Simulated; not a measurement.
PrPb₅: a bulk modulus from differences

The structure comes from a generated guess, relaxed at this level; another structure or a mixture of phases may lie lower.

All numbers below come from DFT PBE, scalar-relativistic, plane waves, PAW, and for the lanthanide a 4f-in-core norm-conserving potential. Settings of the last relaxation (6-atom cell): 660 eV, 6×6×6 k points, Gaussian smearing of 0.10 eV, no spin polarisation.

Space group P6/mmm (No. 191). a = 5.655 Å, b = 5.655 Å, c = 6.834 Å, α = 90.00°, β = 90.00°, γ = 120.00°
```json
{"atom": "Pr", "site": "1b", "symmetry": "6/mmm", "x": "0.0000", "y": "0.0000", "z": "0.5000"}
{"atom": "Pb", "site": "4h", "symmetry": "3m.", "x": "0.3333", "y": "0.6667", "z": "0.7569"}
{"atom": "Pb", "site": "1a", "symmetry": "6/mmm", "x": "0.0000", "y": "0.0000", "z": "0.0000"}
```

The cell was set to several volumes, with shape and atoms relaxed at each where symmetry leaves them free. Pressure is positive in compression, and energies count from the lowest row. No row has a gap on its mesh.

```
row  V (Å³/atom)  P (GPa)  ΔE (meV/atom)
  1       27.757     7.57           78.5
  2       28.703        ?              ?
  3       29.649     3.12           17.1
  4       30.595     1.42            3.9
  5       31.542    -0.02            0.0
  6       32.488    -1.24            3.9
  7       33.434    -2.27           14.5
  8       34.696    -3.39           37.0
```

Question: Find B = −V·ΔP/ΔV from rows 4 and 6 and from rows 1 and 3, and from the two its slope B′ and its value B0 at zero pressure.

Answer: Rows 4 and 6 give −(30.595 + 32.488)/2 × (-1.24 − (1.42))/(32.488 − 30.595) = 44.3 GPa at a mean pressure of 0.09 GPa. Rows 1 and 3 give −(27.757 + 29.649)/2 × (3.12 − (7.57))/(29.649 − 27.757) = 67.5 GPa at a mean pressure of 5.35 GPa. So B′ = (67.5 − 44.3)/(5.35 − (0.09)) = 4.41 and B0 = 44.3 − 4.41 × (0.09) = 43.9 GPa. A third-order Birch–Murnaghan fit to all the energies gives B0 = 44.2 GPa and B′ = 4.6.

Question: Estimate the pressure and energy of row 2.

Answer: From row 5, V0 = 31.542 × (1 + (-0.02)/43.9) = 31.528 Å³/atom. Murnaghan's form P = (B0/B′)·[(V0/V)^B′ − 1] gives (43.9/4.41) × [(31.528/28.703)^4.41 − 1] = 5.11 GPa; the computed pressure is 5.15 GPa, so the estimate is off by -0.04 GPa. The work of compression from row 3, with the mean of the two pressures, gives ΔE = 17.1 + (5.11 + 3.12)/2 × (29.649 − 28.703)/160.2 × 1000 = 41.4 meV/atom (1 eV/Å³ = 160.2 GPa); the computed value is 41.3 meV/atom.

These runs have no spin–orbit coupling, which can matter for Pb. All volumes keep the k mesh of the relaxed cell. Symmetry constrained the relaxation, so the result can be a saddle point.

The lanthanide is trivalent by construction, without f bands, f moments or other valences.

Wall times with 6 atoms in the input, where recorded: PBE fixed-volume relaxation (7 runs), 41 to 74 s each; PBE cell relaxation (2 runs), 1.8 to 1.9 min each. They ran on one thread of Intel Xeon Platinum 8488C (Sapphire Rapids). Launch command: `dft run input.yaml --threads 1 --pin off --max-ram 2816MiB --backend cpu --events-out ev --progress --plain --runs-dir out`. This isn't a like-for-like benchmark. The hosts were shared with other jobs. The program was a development build.
